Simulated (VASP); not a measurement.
# Hf: electric field gradients, by potentials

Hf, P6_3/mmc (no. 194), 2 atoms in the cell.

| Potentials | Vzz of Hf (V/Å²) | Time (s) |
|---|---|---|
| Hf_pv | 78.50 | 17 |
| Hf | 64.53 | 12 |
| Hf_sv_GW | 89.94 | 25 |
| Hf_sv | 83.72 | 22 |

Limits: Spin-orbit coupling is left out, which can matter next to heavy atoms.

## Input of the first row

INCAR:
```
SYSTEM = Hf
GGA = PE
PREC = Accurate
ENCUT = 400
EDIFF = 1E-7
LREAL = .FALSE.
LASPH = .TRUE.
ALGO = Normal
NELM = 120
LWAVE = .FALSE.
LCHARG = .FALSE.
ISMEAR = 1
SIGMA = 0.1
KPAR = 2
LEFG = .TRUE.
QUAD_EFG = 3365
```

KPOINTS:
```
k-points
0
Gamma
  16 16 9
```

POSCAR:
```
Hf
1.0
    3.1967000000      0.0000000000      0.0000000000
   -1.5983500000      2.7684234083      0.0000000000
    0.0000000000      0.0000000000      5.0578000000
Hf
2
Direct
    0.6666666667      0.3333333333      0.7500000000
    0.3333333333      0.6666666667      0.2500000000
```

Commands:
```
cat potpaw_PBE.64/Hf_pv/POTCAR > POTCAR
mpirun -np 2 vasp_std > vasp.out
```

Changes of the last row against the first:
```
- cat potpaw_PBE.64/Hf_pv/POTCAR > POTCAR
+ cat potpaw_PBE.64/Hf_sv/POTCAR > POTCAR
```

VASP 6.6.1 took 17 s on 2 cores (AMD EPYC 9R45 (Zen 5)), a shared host.
